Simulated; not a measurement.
# Guessed and relaxed cells of CdSe

The cell of CdSe is invented: 4-connected net, two elements alternating (P6_422, No. 181). Lengths were set from tabulated atomic sizes, so they are only a guess.

start:

Space group P6_422 (No. 181). a = 4.129 Å, b = 4.129 Å, c = 9.282 Å, α = 90.00°, β = 90.00°, γ = 120.00°
```tsv
atom	site	symmetry	x	y	z
Cd	3c	222	0.0000	0.5000	0.3333
Se	3d	222	0.5000	0.5000	0.1667
```

These are results of DFT PBE, scalar-relativistic, plane waves, PAW, not measurements. Cutoff 420 eV, Gaussian smearing, Γ-centred meshes. Cell and atoms relax first on a coarse mesh and then on a finer one. In between, the cell is made exact in the group found at 0.06 Å. In metals the finer mesh still leaves noise of several meV/atom or more. The steps can't lower the symmetry of their start. No spin polarisation.

end:

Space group P6_422 (No. 181). a = 4.289 Å, b = 4.289 Å, c = 9.938 Å, α = 90.00°, β = 90.00°, γ = 120.00°
```json
{"atom": "Cd", "site": "3c", "symmetry": "222", "x": "0.0000", "y": "0.5000", "z": "0.3333"}
{"atom": "Se", "site": "3d", "symmetry": "222", "x": "0.5000", "y": "0.5000", "z": "0.1667"}
```

The symmetry stays P6_422 (No. 181). The volume per atom grows by 15.5 %, from 22.8 to 26.4 Å³. The shortest distance goes from 2.58 Å (Cd–Se) to 2.71 Å (Cd–Se). The energy falls by about 0.11 eV/atom (the start's value is from the coarse mesh).

```json
{"Volume per atom": "26.39 Å³", "Density": "6.02 g/cm³", "Energy over the elements": "−0.52 eV/atom", "Gap on the 12×12×4 mesh of the 6-atom cell": "0 eV (the bands overlap slightly)"}
```

Energies over the elements count from the elements' standard structures at the same level, with no fitted energy shifts. It lies below the elements, which doesn't yet make it stable against other compounds or structures.

The last run used Gaussian smearing of 0.10 eV. The zero gap may come from the functional, which often closes small gaps. The reference form of Se is held partly by dispersion forces, which this level lacks. Symmetry constrained the relaxation, so the result can be a saddle point. In all, the 3 runs took 4.2 min on 1 thread of Arm Neoverse V1 (shared host).
